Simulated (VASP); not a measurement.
# InAs: convergence, response to an epitaxial strain

InAs, F-43m (no. 216), 8 atoms in the cell. R2SCAN, relaxations at fixed in-plane lattice; PAW potentials In_d, As (PBE set). VASP 6.6.1.

Wanted: D ln c / d ln a, c relaxed at each in-plane lattice within 0.03 d ln c / d ln a; biaxial modulus within 3 %.

## Cutoff ENCUT (eV)

| Cutoff ENCUT (eV) | D ln c / d ln a, c relaxed at each in-plane lattice (d ln c / d ln a) | Biaxial modulus (GPa) |
|---|---|---|
| 200 | -1.028 | 89.22 |
| 250 | -1.074 | 76.68 |
| 300 | -1.094 | 76.23 |
| 350 | -1.078 | 77.46 |
| 400 (reference) | -1.072 | 76.94 |

Chosen: 350, the loosest value from which every tighter one stays within half of the tolerance.

## The input

INCAR.step1:
```
ALGO = Normal
EDIFF = 1E-8
EDIFFG = -0.002
ENCUT = 350
IBRION = 2
ISIF = 3
ISMEAR = 0
KPAR = 4
LASPH = T
LCHARG = F
LMIXTAU = T
LREAL = F
LWAVE = F
METAGGA = R2SCAN
NELM = 100
NSW = 60
POTIM = 0.5
PREC = Accurate
SIGMA = 0.05
```

INCAR.step2, as INCAR.step1 but for:
```
+ LATTICE_CONSTRAINTS = .FALSE. .FALSE. .TRUE.
```

KPOINTS:
```
Automatic mesh
0
Gamma
  4 4 4
  0 0 0
```

POSCAR.step1:
```
InAs
1.0
    6.0360000000      0.0000000000      0.0000000000
    0.0000000000      6.0360000000      0.0000000000
    0.0000000000      0.0000000000      6.0360000000
In As
4 4
Direct
    0.0000000000      0.0000000000      0.0000000000
    0.0000000000      0.5000000000      0.5000000000
    0.5000000000      0.0000000000      0.5000000000
    0.5000000000      0.5000000000      0.0000000000
    0.2500000000      0.2500000000      0.2500000000
    0.2500000000      0.7500000000      0.7500000000
    0.7500000000      0.2500000000      0.7500000000
    0.7500000000      0.7500000000      0.2500000000
```

POSCAR.step2:
```
InAs
1.0
    6.0992352637      0.0000000000      0.0000000000
    0.0000000000      6.0992352637      0.0000000000
    0.0000000000      0.0000000000      6.0992352637
In As
4 4
Direct
    0.0000000000      0.0000000000      0.0000000000
    0.0000000000      0.5000000000      0.5000000000
    0.5000000000      0.0000000000      0.5000000000
    0.5000000000      0.5000000000      0.0000000000
    0.2500000000      0.2500000000      0.2500000000
    0.2500000000      0.7500000000      0.7500000000
    0.7500000000      0.2500000000      0.7500000000
    0.7500000000      0.7500000000      0.2500000000
```

POSCAR.step4:
```
InAs
1.0
    5.9772505584      0.0000000000      0.0000000000
    0.0000000000      5.9772505584      0.0000000000
    0.0000000000      0.0000000000      6.0992352637
In As
4 4
Direct
    0.0000000000      0.0000000000      0.0000000000
    0.0000000000      0.5000000000      0.5000000000
    0.5000000000      0.0000000000      0.5000000000
    0.5000000000      0.5000000000      0.0000000000
    0.2500000000      0.2500000000      0.2500000000
    0.2500000000      0.7500000000      0.7500000000
    0.7500000000      0.2500000000      0.7500000000
    0.7500000000      0.7500000000      0.2500000000
```

POSCAR.step6:
```
InAs
1.0
    6.0382429111      0.0000000000      0.0000000000
    0.0000000000      6.0382429111      0.0000000000
    0.0000000000      0.0000000000      6.0992352637
In As
4 4
Direct
    0.0000000000      0.0000000000      0.0000000000
    0.0000000000      0.5000000000      0.5000000000
    0.5000000000      0.0000000000      0.5000000000
    0.5000000000      0.5000000000      0.0000000000
    0.2500000000      0.2500000000      0.2500000000
    0.2500000000      0.7500000000      0.7500000000
    0.7500000000      0.2500000000      0.7500000000
    0.7500000000      0.7500000000      0.2500000000
```

POSCAR.step8:
```
InAs
1.0
    6.1602276164      0.0000000000      0.0000000000
    0.0000000000      6.1602276164      0.0000000000
    0.0000000000      0.0000000000      6.0992352637
In As
4 4
Direct
    0.0000000000      0.0000000000      0.0000000000
    0.0000000000      0.5000000000      0.5000000000
    0.5000000000      0.0000000000      0.5000000000
    0.5000000000      0.5000000000      0.0000000000
    0.2500000000      0.2500000000      0.2500000000
    0.2500000000      0.7500000000      0.7500000000
    0.7500000000      0.2500000000      0.7500000000
    0.7500000000      0.7500000000      0.2500000000
```

POSCAR.step10:
```
InAs
1.0
    6.2212199690      0.0000000000      0.0000000000
    0.0000000000      6.2212199690      0.0000000000
    0.0000000000      0.0000000000      6.0992352637
In As
4 4
Direct
    0.0000000000      0.0000000000      0.0000000000
    0.0000000000      0.5000000000      0.5000000000
    0.5000000000      0.0000000000      0.5000000000
    0.5000000000      0.5000000000      0.0000000000
    0.2500000000      0.2500000000      0.2500000000
    0.2500000000      0.7500000000      0.7500000000
    0.7500000000      0.2500000000      0.7500000000
    0.7500000000      0.7500000000      0.2500000000
```

Commands (each step's output is kept before the next begins):
```
cat potpaw_PBE.64/In_d/POTCAR potpaw_PBE.64/As/POTCAR > POTCAR
cp INCAR.step1 INCAR
cp POSCAR.step1 POSCAR
mpirun -np 4 vasp_std > vasp.out
# POSCAR: the relaxed cell with a and b scaled by 1
cp INCAR.step2 INCAR
cp POSCAR.step2 POSCAR
mpirun -np 4 vasp_std > vasp.out
cp CONTCAR POSCAR
mpirun -np 4 vasp_std > vasp.out
# POSCAR: the relaxed cell with a and b scaled by 0.98
cp POSCAR.step4 POSCAR
mpirun -np 4 vasp_std > vasp.out
cp CONTCAR POSCAR
mpirun -np 4 vasp_std > vasp.out
# POSCAR: the relaxed cell with a and b scaled by 0.99
cp POSCAR.step6 POSCAR
mpirun -np 4 vasp_std > vasp.out
cp CONTCAR POSCAR
mpirun -np 4 vasp_std > vasp.out
# POSCAR: the relaxed cell with a and b scaled by 1.01
cp POSCAR.step8 POSCAR
mpirun -np 4 vasp_std > vasp.out
cp CONTCAR POSCAR
mpirun -np 4 vasp_std > vasp.out
# POSCAR: the relaxed cell with a and b scaled by 1.02
cp POSCAR.step10 POSCAR
mpirun -np 4 vasp_std > vasp.out
cp CONTCAR POSCAR
mpirun -np 4 vasp_std > vasp.out
```

The chosen input took VASP 6.6.1 2638 s on 4 cores (Intel Xeon Platinum 8488C (Sapphire Rapids)), a shared host.

## An input that fails: the whole cell relaxes, so the strain is gone

It runs to its end, but against the unchanged starting input it is off by 1.064 d ln c / d ln a in the D ln c / d ln a, c relaxed at each in-plane lattice, 100 % in the biaxial modulus.

Changes against the starting input:
```
(steps 2 and 3 and 4 and 5 and 6 and 7 and 8 and 9 and 10 and 11)
- LATTICE_CONSTRAINTS = .FALSE. .FALSE. .TRUE.
```
